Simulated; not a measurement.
Two states of MgCuF6

```
F Cu Mg
1.0
     2.55562    4.42573    0.00103
    -2.55490    4.42531   -0.00138
    -2.55297    1.47477    4.58799
F Cu Mg
6 1 1
Direct
  0.39754 0.53759 0.27551
  0.99464 0.19069 0.25151
  0.78034 0.78488 0.23972
  0.57431 0.45823 0.73694
  0.94013 0.83797 0.74871
  0.16890 0.25810 0.72505
  0.49934 0.00164 0.47989
  0.99936 0.98271 0.99569
```

Method: r2SCAN, with U_eff = 6.27 eV on Cu d (all-electron-ortho-atomic projectors); PAW, plane waves to 500 eV, 4×5×4 (shifted by 0.5, 0, 0 steps) mesh, gaussian occupations (width 0.0103 eV), atoms fixed. The cell carries a charge of +1 e on a uniform background.

State A: no moments (no spin polarisation). State B: F1 up, F2 up, F3 up, F4 up, F5 up, F6 up, Cu7 up (collinear spin).

Task: Compare the two self-consistent states.

Result: State B is lower by 328.3 meV an atom at zero smearing.

| state | free energy (meV/atom) | largest moment in a small sphere (μB) | net moment (μB/cell) | gap on mesh (eV) | pressure (GPa) | largest force (eV/Å) |
| --- | --- | --- | --- | --- | --- | --- |
| A | 328.2 | 0.00 | 0.00 | metal | n/a | 2.10 |
| B | 0.0 | 0.92 | 4.00 | 0.10 | n/a | 1.62 |

Origin: a cell with some sites substituted, so it need not be a known compound. Caveats: an odd or shifted mesh can miss the band edges, so this level's true gap may be smaller; atoms or cell far from equilibrium; charged cell with a uniform background; the k mesh is coarse if the cell is a metal.

Run times: of two timed runs behind this (inputs of 8 atoms), the shorter took 2.1 min of wall time and the longer 2.6 min, on one thread (processor not recorded). The program was a development build.
